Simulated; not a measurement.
# linear Na chain: how converged is the conductance?, part 2 of 4

Wanted: the settings that a converged conductance needs.

DFT PBE, plane waves, PAW; relaxation of a chain's period (the session's first sound run).

So far. Step 2 (Relaxation of atoms and period): The cell's length comes to 3.370 Å with no moment.

**3. The open system, lattice sites 14, setting base run**

This step: DFT PBE, plane waves, PAW; transmission of a junction in a chain.

System of this step: linear Na chain, one atom replaced by H. The cell holds 14 atoms: 13 Na and 1 H. Its edges and angles: a = 7.500 Å, b = 7.500 Å, c = 44.745 Å, α = 90.0°, β = 90.0°, γ = 90.0°. Vacuum lies along a and b. The structure's axis is c.

The base run has 14 atoms, a box of 7.5 Å, 420 eV and a smearing of 0.05 eV. The cell is read as a scatterer between two semi-infinite leads, named by two sites one period apart, and the states in its potential are matched to the leads' at each energy.

Contents of input.yaml:

```yaml
crystal:
  lattice:
    - [7.5, 0.0, 0.0]
    - [0.0, 7.5, 0.0]
    - [0.0, 0.0, 44.7445882862]
  atoms:
    - { symbol: Na, position: [0.5, 0.5, 0.0] }
    - { symbol: Na, position: [0.5, 0.5, 0.075307732] }
    - { symbol: Na, position: [0.5, 0.5, 0.150615463] }
    - { symbol: Na, position: [0.5, 0.5, 0.225923195] }
    - { symbol: Na, position: [0.5, 0.5, 0.301230927] }
    - { symbol: Na, position: [0.5, 0.5, 0.376538658] }
    - { symbol: Na, position: [0.5, 0.5, 0.45184639] }
    - { symbol: H, position: [0.5, 0.5, 0.5] }
    - { symbol: Na, position: [0.5, 0.5, 0.54815361] }
    - { symbol: Na, position: [0.5, 0.5, 0.623461342] }
    - { symbol: Na, position: [0.5, 0.5, 0.698769073] }
    - { symbol: Na, position: [0.5, 0.5, 0.774076805] }
    - { symbol: Na, position: [0.5, 0.5, 0.849384537] }
    - { symbol: Na, position: [0.5, 0.5, 0.924692268] }
kpoints:
  mp_grid: { grid: [1, 1, 3] }
scf:
  occupations: { method: fermi_dirac, width: 0.05 }
hamiltonian:
  xc: pbe
output:
  transmission:
    e_range: [-2, 2]
    de: 0.035
    kmesh: [1, 1]
    reduced_basis: true
    leads: [[13, 0]]
  write_potential: true
  write_density: true
  volumetric_format: npy
```

Run with:

```
> dft run input.yaml --threads 4 --pin off --max-ram 8192MiB --backend cpu --events-out ev --progress --plain --runs-dir out
```

Numbers of over 12 decimals in the logs are rounded to 6 here.

The program printed:

```text
[...]
Crystal: 14 atoms, lattice volume = 2516.883 Å³
Basis set: ecut = 420 eV, 49245 PW (Γ)
Bands: 73, of which v1, the nominal top of the filled ones, is band 59 counted from 1 (58 counted from 0)
Symmetry: 16 space group operations
[...]
k-points: 2 of 3
[...]
SCF iter   1: F=—  HF=-19333.214858 eV  |F-HF|=—  |Δ(HF+E_count)|=         —  Δρ=1.85e-3  dr2=1.74e0  ethr=1.77e-3  ⟨swp⟩=11.5  Hψ=644  notcnv=0  defer=2
[...]
SCF iter   9: F=-19333.087221 eV  HF=-19333.087221 eV  |F-HF|=2.20e-9  |Δ(HF+E_count)|=   4.20e-8  Δρ=5.01e-7  dr2=7.80e-9  ethr=8.47e-11  ⟨swp⟩=74.0  Hψ=853  notcnv=0
SCF 1 converged in 9 iterations: F = -19333.087221 eV  dr2 = 7.80e-9
[...]
transmission: 56 of 336 steps passed
transmission: 112 of 336 steps passed
[...]
transmission: 336 of 336 steps passed
WARN: The input density's exchange-correlation potential varies sharply where the density is thin. Do not read a vacuum level from v_tot or v_xc, or from such a field of the output density. On a cell that repeats whose density bears no net charge and no dipole along the vacuum's axis use v_es (v_loc + v_h of the components); under efield.dipole_correction with no amplitude use v_es + v_field, which holds any external [...]
SCF converged after 9 iterations
Free energy (F): -19333.087221 eV
[...]
Internal energy: -19333.028566 eV  (E = F + TS)
E sigma→0 (E₀):  -19333.057893 eV
Entropy (-TS):   -0.058655 eV (-4.190 meV/atom)
Fermi energy:    -2.213584 eV
[...]
--- Band table (eV) ---
  k-point 0: bands = [... 55 lower, -2.8644, -2.7455, -2.5300, -2.3619, -2.0620, -1.8227, -1.4238, -1.1291, ... 10 higher]
  k-point 1: bands = [... 55 lower, -2.8774, -2.7245, -2.5613, -2.3217, -2.1071, -1.7757, -1.4734, -1.0795, ... 10 higher]
--- Transmission ---
  basis      : 497 plane waves across, 56 finite elements along
  points     : 1, standing for a mesh of 1 x 1
  filling    : by the input's occupations and mesh, since the crystals that have channels conduct as metals do. If one of these is a semiconductor, that mesh has misplaced its level
  energies   : 115 from -2.000000 to 1.990000 eV about the Fermi level, 0.035000 eV apart; the leads are filled to 0.000000 eV, and channels, transmission and decay are at -0.005000 eV
  crystal 0  : Na1, at the sites [13, 0], period 3.3696 Å, over 43.80 Å; its Hamiltonian steps by up to 77.7 meV: too much for a lead, lay more layers or, if its atoms are ordered, name the step of that order
    offset         : up to 0.0000 Å between an atom of the period and one for which it stands
    filled         : 15.4 meV over the level at which it is neutral
    channels       : 1.000000e0 a spin
    conductance    : 1.3774e14 S/m² at 300 K; may be off by some 0.0 % by where its bands' edges are placed, 0.0 % from the distance to neutral
  junction   : crystal 0 to crystal 0, 1.68 to 43.06 Å
    transmission   : 1.398848e-1 a spin
    error estimate : 5.896159e-5 a spin from the reduction of the transverse basis, at the most 7.295868e-5 at -0.425000 eV
    conductance    : 1.8975e13 S/m² at 300 K (1.8951e13 on every other energy)
    error estimate : 0.1 % from the energy spacing and 0.0 % from band edges of the leads and from resonances (wavevectors taken as independent; lower de), 0.0 % from the reduction of the transverse basis, 12.1 % from the steps of its leads' Hamiltonians or their offsets (lay more layers), 1.0 % from the distance to neutral
    resistance     : 4.5440e-2 Ω µm² beyond half of each lead's own
```

Wall time 9.1 s (4 threads of AMD EPYC 9R45, shared host); peak memory 2.3 GiB; 32 s of CPU time.

Numbers from this step:

* energy at zero smearing: -19333.0579 eV
* transmission at the energy nearest the Fermi level, one spin: 0.1399
* channels at the energy nearest the Fermi level, one spin: 1
* step of the lead's Hamiltonian: 77.7 meV
* conductance of the lead as this run defines it: 1.0000 G₀
* conductance of the junction: 0.1378 G₀

Table of transmission, one spin by energy, zero at the Fermi level:

```csv
energy (eV),"transmission, one spin"
-2.000,0
-1.790,0
-1.615,0
-1.405,0
-1.195,0
-0.985,0
-0.810,0.00761
-0.600,0.0595
-0.390,0.0922
-0.215,0.121
-0.075,0.143
-0.005,0.140
0.205,0.106
0.415,0.0908
0.590,0.0897
0.800,0.0868
1.010,0.0797
1.185,0.0722
1.395,0.0598
1.605,0.0428
1.815,0.0238
```

The open channels of the lead, one spin by energy, zero at the Fermi level:

energy (eV), open channels of the lead, one spin and a bar:
```
   -0.985       0.00 
   -0.810       1.00 ##############################
   -0.600       1.00 ##############################
   -0.390       1.00 ##############################
   -0.215       1.00 ##############################
   -0.005       1.00 ##############################
    0.205       1.00 ##############################
    0.415       1.00 ##############################
    0.590       1.00 ##############################
    0.800       1.00 ##############################
    1.010       1.00 ##############################
    1.185       1.00 ##############################
    1.395       1.00 ##############################
    1.605       1.00 ##############################
    1.815       1.00 ##############################
```

By hand: the program gives 1.8975 × 10^13 S/m² over the cell's cross-section of 56.25 Å² = 5.625 × 10^-19 m², so one cell conducts 1.067 × 10^-5 S. Divided by G0 = 2e²/h = 7.748 × 10^-5 S this is 0.138 G0, a resistance of 93.7 kΩ.

The conductance is 0.138 G₀, with 1 channel a spin open in the lead. The lead's Hamiltonian steps by 77.7 meV, which the program calls too much for a lead. The largest term of the program's error estimate is 12 %.

**4. The open system, lattice sites 8, k-mesh 1×1×5**

System of this step: linear Na chain, one atom replaced by H. The cell holds 8 atoms: 7 Na and 1 H. Its edges and angles: a = 7.500 Å, b = 7.500 Å, c = 24.527 Å, α = 90.0°, β = 90.0°, γ = 90.0°. Vacuum lies along a and b. The structure's axis is c.

From the base run, the number of lead atoms is changed: the potential has to level off between the scatterer and its image for the ends to act as leads. Against the base run, the mesh along the wire has 5 points against 3.

Contents of input.yaml:

```yaml
crystal:
  lattice:
    - [7.5, 0.0, 0.0]
    - [0.0, 7.5, 0.0]
    - [0.0, 0.0, 24.5269075921]
  atoms:
    - { symbol: Na, position: [0.5, 0.5, 0.0] }
    - { symbol: Na, position: [0.5, 0.5, 0.137384358] }
    - { symbol: Na, position: [0.5, 0.5, 0.274768716] }
    - { symbol: Na, position: [0.5, 0.5, 0.412153073] }
    - { symbol: H, position: [0.5, 0.5, 0.5] }
    - { symbol: Na, position: [0.5, 0.5, 0.587846927] }
    - { symbol: Na, position: [0.5, 0.5, 0.725231284] }
    - { symbol: Na, position: [0.5, 0.5, 0.862615642] }
kpoints:
  mp_grid: { grid: [1, 1, 5] }
scf:
  occupations: { method: fermi_dirac, width: 0.05 }
hamiltonian:
  xc: pbe
output:
  transmission:
    e_range: [-2, 2]
    de: 0.035
    kmesh: [1, 1]
    reduced_basis: true
    leads: [[7, 0]]
  write_potential: true
  write_density: true
  volumetric_format: npy
```

The program printed:

```text
[...]
Crystal: 8 atoms, lattice volume = 1379.639 Å³
Basis set: ecut = 420 eV, 26937 PW (Γ)
Bands: 40, of which v1, the nominal top of the filled ones, is band 32 counted from 1 (31 counted from 0)
Symmetry: 16 space group operations
[...]
k-points: 3 of 5
[...]
SCF iter   1: F=—  HF=-10417.545177 eV  |F-HF|=—  |Δ(HF+E_count)|=         —  Δρ=2.30e-3  dr2=9.98e-1  ethr=1.77e-3  ⟨swp⟩=11.3  Hψ=637  notcnv=0
[...]
SCF iter   9: F=-10417.422749 eV  HF=-10417.422749 eV  |F-HF|=3.37e-10  |Δ(HF+E_count)|=   6.35e-9  Δρ=2.09e-7  dr2=2.86e-9  ethr=1.56e-10  ⟨swp⟩=17.7  Hψ=435  notcnv=0
SCF 1 converged in 9 iterations: F = -10417.422749 eV  dr2 = 2.86e-9
[...]
transmission: 32 of 192 steps passed
transmission: 64 of 192 steps passed
[...]
transmission: 192 of 192 steps passed
WARN: The output density's exchange-correlation potential varies sharply where the density is thin. Do not read a vacuum level from v_tot or v_xc, or from such a field of the output density. On a cell that repeats whose density bears no net charge and no dipole along the vacuum's axis use v_es (v_loc + v_h of the components); under efield.dipole_correction with no amplitude use v_es + v_field, which holds any externa [...]
SCF converged after 9 iterations
Free energy (F): -10417.422749 eV
[...]
Internal energy: -10417.408727 eV  (E = F + TS)
E sigma→0 (E₀):  -10417.415738 eV
Entropy (-TS):   -0.014022 eV (-1.753 meV/atom)
Fermi energy:    -2.198654 eV
[...]
--- Band table (eV) ---
  k-point 0: bands = [... 28 lower, -4.4585, -2.9745, -2.7906, -2.3755, -2.0288, -1.2861, -0.7089, 0.0708, ... 4 higher]
  k-point 1: bands = [... 28 lower, -4.4585, -2.9795, -2.7753, -2.4083, -1.9877, -1.3290, -0.6728, 0.0751, ... 4 higher]
  k-point 2: bands = [... 28 lower, -4.4585, -2.9866, -2.7484, -2.4572, -1.9232, -1.3983, -0.6193, 0.0834, ... 4 higher]
--- Transmission ---
  basis      : 497 plane waves across, 32 finite elements along
  points     : 1, standing for a mesh of 1 x 1
[...]
filled         : 16.3 meV under the level at which it is neutral
    channels       : 1.000000e0 a spin
[...]
junction   : crystal 0 to crystal 0, 1.68 to 22.84 Å
    transmission   : 1.333549e-1 a spin
[...]
conductance    : 1.8248e13 S/m² at 300 K (1.8237e13 on every other energy)
[...]
resistance     : 4.7540e-2 Ω µm² beyond half of each lead's own
```

The job ended after 5.8 s (4 threads; peak memory 1.4 GiB).

The run finished; it serves as a test, and its numbers are not taken as the result.

**5. The open system, lattice sites 10, k-mesh 1×1×4**

System of this step: linear Na chain, one atom replaced by H. The cell holds 10 atoms: 9 Na and 1 H. Cell: a = 7.500 Å, b = 7.500 Å, c = 31.266 Å, α = 90.0°, β = 90.0°, γ = 90.0°. Vacuum lies along a and b. The structure's axis is c.

From the base run, the number of lead atoms is changed: the potential has to level off between the scatterer and its image for the ends to act as leads. Against the base run, the mesh along the wire has 4 points against 3.

Contents of input.yaml:

```yaml
crystal:
  lattice:
    - [7.5, 0.0, 0.0]
    - [0.0, 7.5, 0.0]
    - [0.0, 0.0, 31.2661344901]
  atoms:
    - { symbol: Na, position: [0.5, 0.5, 0.0] }
    - { symbol: Na, position: [0.5, 0.5, 0.107771987] }
    - { symbol: Na, position: [0.5, 0.5, 0.215543975] }
    - { symbol: Na, position: [0.5, 0.5, 0.323315962] }
    - { symbol: Na, position: [0.5, 0.5, 0.431087949] }
    - { symbol: H, position: [0.5, 0.5, 0.5] }
    - { symbol: Na, position: [0.5, 0.5, 0.568912051] }
    - { symbol: Na, position: [0.5, 0.5, 0.676684038] }
    - { symbol: Na, position: [0.5, 0.5, 0.784456025] }
    - { symbol: Na, position: [0.5, 0.5, 0.892228013] }
kpoints:
  mp_grid: { grid: [1, 1, 4] }
scf:
  occupations: { method: fermi_dirac, width: 0.05 }
hamiltonian:
  xc: pbe
output:
  transmission:
    e_range: [-2, 2]
    de: 0.035
    kmesh: [1, 1]
    reduced_basis: true
    leads: [[9, 0]]
  write_potential: true
  write_density: true
  volumetric_format: npy
```

The program printed:

```text
[...]
Crystal: 10 atoms, lattice volume = 1758.720 Å³
Basis set: ecut = 420 eV, 34433 PW (Γ)
Bands: 51, of which v1, the nominal top of the filled ones, is band 41 counted from 1 (40 counted from 0)
Symmetry: 16 space group operations
[...]
k-points: 3 of 4
[...]
basis      : 497 plane waves across, 40 finite elements along
  points     : 1, standing for a mesh of 1 x 1
[...]
filled         : 30.2 meV over the level at which it is neutral
    channels       : 1.000000e0 a spin
[...]
junction   : crystal 0 to crystal 0, 1.68 to 29.58 Å
    transmission   : 1.368748e-1 a spin
[...]
conductance    : 1.8671e13 S/m² at 300 K (1.8655e13 on every other energy)
[...]
resistance     : 4.6300e-2 Ω µm² beyond half of each lead's own
[key lines of the parts left out:]
SCF converged after 9 iterations
Free energy (F): -13389.306998 eV
Fermi energy:    -2.207119 eV
```

The job ended after 8.7 s (4 threads; peak memory 1.8 GiB; 29 s of CPU time).

The two runs compared:

```csv
quantity,unsound run,this run,difference
"transmission at the energy nearest the Fermi level, one spin",0.13335,0.13687,-0.00352
step of the lead's Hamiltonian (meV),237,159.4,77.6
conductance of the junction (G₀),0.13248,0.13555,-0.00307
```

The two runs differ clearly in the step of the lead's Hamiltonian: 237 meV against 159 meV.

Table of transmission, one spin by energy, zero at the Fermi level:

energy (eV), transmission, one spin and a bar:
```
    -2.00      0.000 
    -1.90      0.000 
    -1.79      0.000 
    -1.69      0.000 
    -1.58      0.000 
    -1.48      0.000 
    -1.37      0.000 
    -1.23      0.000 
    -1.12      0.000 
    -1.02      0.000 
    -0.92      0.000 
    -0.81      0.007 #
    -0.70      0.044 #########
    -0.60      0.063 #############
    -0.49      0.073 ################
    -0.39      0.090 ###################
    -0.28      0.114 ########################
    -0.18      0.134 #############################
    -0.07      0.141 ##############################
    -0.01      0.137 #############################
     0.07      0.129 ############################
     0.17      0.115 #########################
     0.28      0.103 ######################
     0.38      0.094 ####################
     0.48      0.089 ###################
     0.59      0.087 ##################
     0.69      0.086 ##################
     0.80      0.085 ##################
     0.91      0.083 ##################
     1.01      0.081 #################
     1.11      0.077 ################
     1.22      0.071 ###############
     1.36      0.062 #############
     1.47      0.054 ############
     1.57      0.045 ##########
     1.68      0.036 ########
     1.78      0.027 ######
     1.89      0.017 ####
     1.99      0.008 ##
```

The conductance is 0.136 G₀, with 1 channel a spin open in the lead. The conductance lies -1.6 % from that of the first transmission run. The lead's Hamiltonian steps by 159.4 meV, which the program calls too much for a lead. The largest term of the program's error estimate is 21 %.

**6. Transmission, lattice sites 22, k-mesh 1×1×2**

System of this step: linear Na chain, one atom replaced by H. The cell holds 22 atoms: 21 Na and 1 H. Its edges and angles: a = 7.500 Å, b = 7.500 Å, c = 71.701 Å, α = 90.0°, β = 90.0°, γ = 90.0°. Vacuum lies along a and b. The structure's axis is c.

From the base run, the number of lead atoms is changed: the potential has to level off between the scatterer and its image for the ends to act as leads. Against the base run, the mesh along the wire has 2 points against 3.

Contents of input.yaml:

```yaml
crystal:
  lattice:
    - [7.5, 0.0, 0.0]
    - [0.0, 7.5, 0.0]
    - [0.0, 0.0, 71.7014958783]
  atoms:
    - { symbol: Na, position: [0.5, 0.5, 0.0] }
    - { symbol: Na, position: [0.5, 0.5, 0.046995023] }
    - { symbol: Na, position: [0.5, 0.5, 0.093990046] }
    - { symbol: Na, position: [0.5, 0.5, 0.140985069] }
    - { symbol: Na, position: [0.5, 0.5, 0.187980092] }
    - { symbol: Na, position: [0.5, 0.5, 0.234975115] }
    - { symbol: Na, position: [0.5, 0.5, 0.281970138] }
    - { symbol: Na, position: [0.5, 0.5, 0.328965161] }
    - { symbol: Na, position: [0.5, 0.5, 0.375960184] }
    - { symbol: Na, position: [0.5, 0.5, 0.422955207] }
    - { symbol: Na, position: [0.5, 0.5, 0.46995023] }
    - { symbol: H, position: [0.5, 0.5, 0.5] }
    - { symbol: Na, position: [0.5, 0.5, 0.53004977] }
    - { symbol: Na, position: [0.5, 0.5, 0.577044793] }
    - { symbol: Na, position: [0.5, 0.5, 0.624039816] }
    - { symbol: Na, position: [0.5, 0.5, 0.671034839] }
    - { symbol: Na, position: [0.5, 0.5, 0.718029862] }
    - { symbol: Na, position: [0.5, 0.5, 0.765024885] }
    - { symbol: Na, position: [0.5, 0.5, 0.812019908] }
    - { symbol: Na, position: [0.5, 0.5, 0.859014931] }
    - { symbol: Na, position: [0.5, 0.5, 0.906009954] }
    - { symbol: Na, position: [0.5, 0.5, 0.953004977] }
kpoints:
  mp_grid: { grid: [1, 1, 2] }
scf:
  occupations: { method: fermi_dirac, width: 0.05 }
hamiltonian:
  xc: pbe
output:
  transmission:
    e_range: [-2, 2]
    de: 0.035
    kmesh: [1, 1]
    reduced_basis: true
    leads: [[21, 0]]
  write_potential: true
  write_density: true
  volumetric_format: npy
```

The program printed:

```text
[...]
Crystal: 22 atoms, lattice volume = 4033.209 Å³
Basis set: ecut = 420 eV, 78895 PW (Γ)
Bands: 117, of which v1, the nominal top of the filled ones, is band 95 counted from 1 (94 counted from 0)
Symmetry: 16 space group operations
[...]
k-points: 2
[...]
basis      : 497 plane waves across, 90 finite elements along
  points     : 1, standing for a mesh of 1 x 1
[...]
filled         : 5.2 meV over the level at which it is neutral
    channels       : 1.000000e0 a spin
[...]
junction   : crystal 0 to crystal 0, 1.68 to 70.02 Å
    transmission   : 1.410671e-1 a spin
[...]
conductance    : 1.9012e13 S/m² at 300 K (1.8977e13 on every other energy)
[...]
resistance     : 4.5339e-2 Ω µm² beyond half of each lead's own
[key lines of the parts left out:]
SCF converged after 10 iterations
Free energy (F): -31220.659731 eV
Fermi energy:    -2.216421 eV
```

It took 18 s on 4 threads; peak memory 4.5 GiB.

The transmission, one spin by energy, zero at the Fermi level:

```csv
energy (eV),"transmission, one spin"
-2.00,0
-1.90,0
-1.79,0
-1.69,0
-1.58,0
-1.48,0
-1.37,0
-1.23,0
-1.12,0
-1.02,0
-0.92,0
-0.81,0.00928
-0.70,0.0370
-0.60,0.0599
-0.49,0.0782
-0.39,0.0958
-0.28,0.110
-0.18,0.123
-0.07,0.141
-0.04,0.143
-0.01,0.141
0.07,0.129
0.17,0.108
0.28,0.0978
0.38,0.0943
0.48,0.0918
0.59,0.0894
0.69,0.0878
0.80,0.0861
0.91,0.0836
1.01,0.0801
1.11,0.0759
1.22,0.0708
1.36,0.0623
1.47,0.0547
1.57,0.0462
1.68,0.0368
1.78,0.0269
1.89,0.0173
1.99,0.00849
```

The conductance is 0.138 G₀, with 1 channel a spin open in the lead. The conductance lies +0.2 % from that of the first transmission run. The lead's Hamiltonian steps by 20.7 meV, which the program lets pass, though it counts in the error estimate.

[end of part 2 of 4]

[Logs are printed without paths, hosts, clocks, repeated set-up lines and the standing remarks that a program may print on its own settings, such as how far it seeks lower states.]

[Hosts, paths, dates, database ids (printed as entryN), source tags and the programs' standing remarks are cut or masked in the printed files.]
